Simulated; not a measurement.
## Computed properties of Mg2C

```xyz
3
Lattice="0.0000 2.7300 2.7300 2.7300 0.0000 2.7300 2.7300 2.7300 0.0000" Properties=species:S:1:pos:R:3 pbc="T T T"
C     0.0000    0.0000    0.0000
Mg    1.3650    1.3650    1.3650
Mg    4.0949    4.0949    4.0949
```

Atom numbers follow the list: C1, Mg2, Mg3.

Conventional cell: a = 5.460 Å, b = 5.460 Å, c = 5.460 Å, α = 90.00°, β = 90.00°, γ = 90.00°. C (atom 1) has 8 Mg at 2.36 Å as nearest neighbours. Mg (atom 2) is surrounded by 4 C at 2.36 Å.

The structure comes from a relaxation in the same program, started in the fluorite type, and has space group Fm-3m. Whether it is a known phase or the ground state wasn't checked.

Level of theory: DFT, PBE, all-electron LAPW, scalar-relativistic.

The runs use a Γ-centred 10×10×10 k mesh, Fermi–Dirac smearing of 0.03 eV, basis error target 0.5 meV/atom, no spin polarisation.

```
Pressure at this cell : -0.02 GPa
Volume per atom       : 13.56 Å³
```

(1) Give the computed value. Löwdin charges (with 0.43 e of the cell spilling out of the atomic basis, so their sizes and signs hang on that basis).

(2) Smallest direct gap on the path: what does the calculation give?

(3) Give the computed value. Band gap.

## Answers

(1) C1 -2.17, Mg2 1.30 e.

(2) 1.36 eV.

(3) 0.74 eV, indirect from Γ to X (0.5, 0, 0.5).

The run behind this (3 atoms in its input) took 11 s (wall time) on one thread (processor not recorded). The program was a development build.
